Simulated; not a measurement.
## Calculated with an electronic-structure code: CeSiNi, settings compared

Input:

```yaml
crystal:
  lattice:
    - [4.07966988, 0.0, 0.0]
    - [0.0, 4.07966988, 0.0]
    - [0.0, 0.0, 6.8105678]
  atoms:
    - { symbol: Ce, position: [0.25, 0.25, 0.679] }
    - { symbol: Ce, position: [0.75, 0.75, 0.321] }
    - { symbol: Si, position: [0.25, 0.25, 0.175] }
    - { symbol: Si, position: [0.75, 0.75, 0.825] }
    - { symbol: Ni, position: [0.75, 0.25, 0.0] }
    - { symbol: Ni, position: [0.25, 0.75, 0.0] }
  symmetry: { tolerance: 0.0003 }
kpoints:
  mp_grid: { grid: [5, 5, 3], shift: [0, 0, 0] }
magnetization:
  spin_polarized: false
scf:
  occupations: { method: fermi_dirac }
hamiltonian:
  pseudopotentials: { kind: paw }
  xc: pbesol
basis:
  ecutwfc: 420
output:
  forces: true
  stress: true
  eigenvalues: true
```

Launch command:

```bash
dft run input.yaml --threads 1 --pin off --max-ram 2560MiB --backend cpu --events-out ev --progress --plain --runs-dir out
```

Origin of the cell: a known structure type with other elements, at an estimated volume, so it need not be a known compound.

The smearing width isn't typed, so it takes its default of 0.1 eV.

Output of this run (shortened):

```
band count auto-derived: 53 (N_el = 68.0; filled up to band 34; 41 by the electrons, moments and atoms)
Pseudopotentials: kind: paw
Pseudopotential: Ce, paw, valence charge 12, recommended cutoff 420 eV (normal), Ce.paw
Pseudopotential: Si, paw, valence charge 4, recommended cutoff 420 eV (normal), Si.paw
Pseudopotential: Ni, paw, valence charge 18, recommended cutoff 420 eV (normal), Ni.paw
Functional definition: PBEsol
  exchange = pbesol_x
  correlation = pbesol_c
Crystal: 6 atoms, lattice volume = 113.353 Å³
Basis set: ecut = 420 eV, 2223 PW (Γ), exchange–correlation on 60×60×96 points (8 copies of the dense FFT grid, shifted against one another)
Bands: 53, of which v1, the nominal top of the filled ones, is band 34 counted from 1 (33 counted from 0)
Symmetry: 16 space group operations
Space group: P4/nmm (ITA 129), of the structure as read, at distance tolerance 1.5e-3 Å
k-points: 12 of 75
[… 9 lines left out …]
Initial density: superposition of atomic densities (neutral atoms: chi_scale 0, normalization atom), corrected by the library's trained network
Functional: x = pbesol(κ = 0.804, μ = 0.123457), c = pbesol(β = 0.046)
SCF iter   1: F=—  HF=-25826.815546 eV  Δρ=3.95e-2  dr2=2.14e0
SCF iter   2: F=—  HF=-25826.767170 eV  Δρ=1.66e-2  dr2=4.26e-1
SCF iter   3: F=—  HF=-25826.755305 eV  Δρ=4.99e-3  dr2=4.46e-2
SCF iter   4: F=—  HF=-25826.753099 eV  Δρ=1.38e-3  dr2=3.79e-3
SCF iter   5: F=—  HF=-25826.752774 eV  Δρ=3.55e-4  dr2=1.43e-4
SCF iter   6: F=—  HF=-25826.752749 eV  Δρ=5.55e-5  dr2=5.08e-6
SCF iter   7: F=—  HF=-25826.752769 eV  Δρ=2.88e-5  dr2=9.01e-7
SCF iter   8: F=—  HF=-25826.752769 eV  Δρ=1.23e-5  dr2=1.71e-7
SCF iter   9: F=-25826.752769 eV  HF=-25826.752769 eV  Δρ=4.54e-6  dr2=3.04e-8
SCF 1 converged in 9 iterations: F = -25826.752769 eV  dr2 = 3.04e-8
SCF converged after 9 iterations
Free energy (F): -25826.752769 eV
Harris-Foulkes:  -25826.752769 eV  (|F-HF|=2.54e-8)
Internal energy: -25826.275644 eV  (E = F + TS)
E sigma→0 (E₀):  -25826.514206 eV
Entropy (-TS):   -0.477125 eV (-79.521 meV/atom)
Fermi energy:    13.364111 eV
--- Per-component energies (eV) ---
  E_band       = -711.499589
  E_kinetic    = 1397.798830
  E_local      = -12206.570267  (includes V_loc(G=0)·N_el)
  E_nonlocal   = 1237.696649
  E_hartree    = 5328.294519
  E_xc         = -726.225831
  E_vxc        = -812.374349  (∫ρ·V_xc dr)
  E_paw        = -14964.852178  (= ΣΔE_a)
  E_vpaw       = -984.620779  (= ΣTr[D̂ρ^β])
  E_aug_tail   = 0.000947  (compensation charges beyond the density's cutoff)
  E_ewald      = -5893.328601
  E_core_change = 0.910290  (= ΣΔE_core)
  E_smearing   = -0.477125  (= −TS)
  Σ components = -25826.752769   (vs F -25826.752769, Δ=0.00e0)
--- Forces (eV/Å), atoms counted from 1 ---
  atom   1  Ce     0.000000     0.000000     0.058505
  atom   2  Ce     0.000000     0.000000    -0.058505
  atom   3  Si     0.000000     0.000000     0.179555
  atom   4  Si     0.000000     0.000000    -0.179555
  atom   5  Ni     0.000000     0.000000    -0.000000
  atom   6  Ni     0.000000     0.000000     0.000000
  max |Σ_I F_I| component: 1.39e-17 eV/Å
--- Stress (GPa, compression-positive) ---
       -4.563463       0.000000       0.000000
        0.000000      -4.563463       0.000000
        0.000000       0.000000      -5.459794
  P = ⅓ Tr σ = -4.8622 GPa (-48.622 kbar)
```

The same input was run again with these changes:

1. `scf.occupations.method` fermi_dirac → tetrahedron_uncorrected
2. `basis.ecutrho_ratio` default → 9
3. `scf.occupations.method` fermi_dirac → cold; `scf.occupations.width` default → 0.005; `hamiltonian.xc` pbesol → revpbe; `hamiltonian.pseudopotentials` { kind: paw } → { kind: nc, accuracy: standard }

```
 run            end  SCF iterations  P (GPa)  max force component (eV/Å)  moment (μB)  ΔE(σ→0) (meV/atom)
base      converged               9    -4.86                       0.180            –                   0
   1      converged              18    -5.41                       0.231            –                6.60
   2      converged               9    -4.86                       0.180            –                0.00
   3  input refused               0        –                           –            –                   –
```

Energies are compared only where functional, datasets, charge and starting cell are the same.

Caveats of the base run: f shells without a U or exact exchange are poorly placed; no spin polarisation, so a magnetic state may lie lower; no spin-orbit coupling, though heavy elements are present; the k mesh is coarse if the cell is a metal.

The base run ran for 3 s on 1 thread of Intel(R) Xeon(R) 6975P-C (Granite Rapids), with other jobs on the host, peak memory 0.48 GiB, from the program's own first density.
